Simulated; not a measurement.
The calculation used DFT PBE, scalar-relativistic, plane waves, PAW. All cells share a 420 eV cutoff and Γ-centred k meshes spaced at most about 0.3 Å⁻¹ (about 0.25 or finer for metals, 2π included). No spin polarisation.

Temperature and zero-point effects are left out.

Question: Which of these relaxed structures of Rb4SrSn is the lowest in energy?
A. Space group F-43m (No. 216), cubic, a = 11.216 Å. Around Rb lie 6 Rb at 3.90–4.03 Å, 3 Sn at 4.64 Å and 3 Sr at 4.66 Å; Sr has 12 Rb at 4.66 Å and 4 Sn at 4.86 Å; Sn has 12 Rb at 4.64 Å and 4 Sr at 4.86 Å.
B. Space group P-6m2 (No. 187), hexagonal, a = 7.924 Å, c = 6.642 Å. Around Rb on a site of symmetry -6m2 lie 6 Rb at 4.13 Å, 3 Sr at 4.57 Å and 3 Sn at 4.57 Å; Rb on a site of symmetry mm2 is surrounded by 2 Rb at 3.68 Å, 2 Sn at 3.94 Å, 4 Rb at 4.13–4.25 Å and 4 Sr at 5.17 Å; around Sr lie 3 Rb at 4.57 Å, 3 Sn at 4.57 Å and 12 Rb at 5.17 Å; around Sn lie 6 Rb at 3.94 Å, 3 Rb at 4.57 Å and 3 Sr at 4.57 Å.
C. Space group P4/mmm (No. 123), tetragonal, a = 6.367 Å, c = 11.467 Å. Rb is surrounded by 2 Sn at 3.80 Å, 1 Rb at 4.16 Å, 4 Rb at 4.50 Å and 2 Sr at 4.85 Å; Sr is surrounded by 8 Rb at 4.85 Å; Sn has 8 Rb at 3.80 Å.

Answer: C. The next of these, B, lies 13 meV/atom higher. Counting all near atoms (those within 1.25 times the shortest distance at each site; a plus sign parts nearer from farther groups; a slash parts the counts of unlike sites): C has Rb 7, Sr 8, Sn 8; B has Rb 8/6+6, Sr 6+12, Sn 6+6; A has Rb 6+6, Sr 16, Sn 16. All come from invented guesses. Shaken at random and relaxed again, C came back. The lowest form computed isn't among them: it has space group P6/mmm (No. 191), 55.3 Å³/atom and lies 93 meV/atom below the best shown. Even the lowest of the cells shown lies +0.16 eV/atom against the elements.

The k mesh leaves some 4 meV/atom of noise in the energy of each metallic cell. Cells without such a test can be saddle points. Some structure types and database cells were kept out of the candidates from the start, so a known form may be missing.
